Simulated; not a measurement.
Level of theory: DFT PBE, scalar-relativistic, plane waves, PAW. All cells share a 420 eV cutoff and Γ-centred k meshes spaced at most about 0.3 Å⁻¹ (about 0.25 or finer for metals, 2π included). No spin polarisation.

Each guess is relaxed in cell and atoms at zero pressure, on a coarse mesh first where it starts far from rest and then on a converged one. The steps can't lower the symmetry of the start, but it can rise. Energies are static (0 K, no zero-point motion).

Two unrelaxed guesses for Zn3CdTe4:

A.

```cif
data_structure
_symmetry_space_group_name_H-M 'P-43m'
_symmetry_Int_Tables_number 215
_cell_length_a 5.9083
_cell_length_b 5.9083
_cell_length_c 5.9083
_cell_angle_alpha 90.000
_cell_angle_beta 90.000
_cell_angle_gamma 90.000
_cell_volume 206.24
loop_
_atom_site_label
_atom_site_type_symbol
_atom_site_symmetry_multiplicity
_atom_site_Wyckoff_symbol
_atom_site_fract_x
_atom_site_fract_y
_atom_site_fract_z
_atom_site_occupancy
Zn1 Zn 3 d 0.50000 0.00000 0.00000 1
Cd1 Cd 1 b 0.50000 0.50000 0.50000 1
Te1 Te 4 e 0.75000 0.25000 0.75000 1
```

B.

```cif
data_structure
_symmetry_space_group_name_H-M 'P4/mmm'
_symmetry_Int_Tables_number 123
_cell_length_a 4.1778
_cell_length_b 4.1778
_cell_length_c 11.8165
_cell_angle_alpha 90.000
_cell_angle_beta 90.000
_cell_angle_gamma 90.000
_cell_volume 206.24
loop_
_atom_site_label
_atom_site_type_symbol
_atom_site_symmetry_multiplicity
_atom_site_Wyckoff_symbol
_atom_site_fract_x
_atom_site_fract_y
_atom_site_fract_z
_atom_site_occupancy
Zn1 Zn 2 g 0.00000 0.00000 0.75000 1
Zn2 Zn 1 c 0.50000 0.50000 0.00000 1
Cd1 Cd 1 d 0.50000 0.50000 0.50000 1
Te1 Te 1 a 0.00000 0.00000 0.00000 1
Te2 Te 2 h 0.50000 0.50000 0.25000 1
Te3 Te 1 b 0.00000 0.00000 0.50000 1
```

**Question.** Where do they end, and which end is lower?

**Answer.** A ends lower, by 275 meV/atom. A: P-43m at 25.8 Å³/atom → P-43m at 31.1 Å³/atom; B: P4/mmm at 25.8 Å³/atom → P4/mmm at 25.3 Å³/atom. Counting Te atoms around Cd and Zn (those within 1.25 times the shortest such distance or 1.15 times the sum of covalent radii, 1.27 where that leaves under three), the end of A has Zn 4, Cd 4 and the end of B has Zn 6, Cd 6. End of A. Conventional cell: a = 6.288 Å. Zn has 4 Te at 2.69 Å; Cd has 4 Te at 2.82 Å; around Te lie 3 Zn at 2.69 Å and 1 Cd at 2.82 Å. End of B. Conventional cell: a = 4.162 Å, c = 11.698 Å. Zn on a site of symmetry 4mm has 6 Te at 2.87–2.98 Å; Cd is surrounded by 6 Te at 2.94–3.05 Å; Te on a site of symmetry 4/mmm is surrounded by 6 Zn at 2.87–2.94 Å; 3 more sites not described.

Ends held by symmetry can be saddle points. Neither end is the lowest form computed: that has Zn and Cd ordered on zinc blende sites, space group Pmm2 (No. 25) and lies 3 meV/atom below the better end. Spin–orbit coupling, which can matter for Te, is left out. Some candidate types were left out of the draw beforehand, so a known form may be missing.
